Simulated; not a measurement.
All numbers below come from DFT PBE, scalar-relativistic, plane waves, PAW. Settings: cutoff 420 eV, Γ-centred meshes spaced at most about 0.3 Å⁻¹, and about 0.25 Å⁻¹ or finer for metals (2π included), Gaussian smearing. No spin polarisation.

The zero of energy is the elements' standard structures at the same level; no fitted shifts are applied. The references include crystalline Hg.

All energies are static (0 K, no zero-point motion). Only the structures computed here compete, so a lower one can exist. Spin–orbit coupling, which can matter for Hg and I, is left out. An odd number of electrons in the primitive cell allows no gap without spin; a larger cell or a magnetic state could open one. The reference form of I is held partly by dispersion forces, which this level lacks.

A search for Hg₂I gave 6 distinct relaxed structures. Coordination counts I atoms around Hg (those within 1.25 times the shortest such distance or 1.15 times the sum of covalent radii; a plus sign parts nearer from farther groups; the shortest distance is added where it is long for a bond; a slash parts the counts of unlike sites). Cells relaxed within their symmetry can be saddle points.

Question: Which structure of Hg₂I came out lowest?

Answer: The one with space group P-3m1 (No. 164), reached from: PtS2 type (P-3m1). It has a = 4.421 Å, c = 5.831 Å, 32.9 Å³/atom, no gap on the mesh. Around Hg lie 3 Hg at 2.99 Å and 3 I at 3.33 Å; I is surrounded by 6 Hg at 3.33 Å. Its energy over the elements is −0.14 eV/atom. Whether it is stable depends on the other phases of the system, which aren't compared here. An observed structure of this formula, if there is one, may be missing.

```
Hg I
1.0
     4.42147    0.00000    0.00000
    -2.21074    3.82911    0.00000
     0.00000    0.00000    5.83132
Hg I
2 1
Direct
  0.33333 0.66667 0.36629
  0.66667 0.33333 0.63371
  0.00000 0.00000 0.00000
```

Question: How much higher is the P4_2/nmc structure with 41.7 Å³/atom and coordination Hg 2+2 from 3.4 Å (reached from: random cell)?

Answer: 83 meV/atom. It has no gap on its mesh.

Question: How much higher is the P6/mmm structure with 65.2 Å³/atom and coordination Hg 1/6 from 5.3 Å (reached from: random cell)?

Answer: 41 meV/atom. Its gap on the mesh is 1.68 eV.

Some candidate types were left out of the draw beforehand, so a known form may be missing.
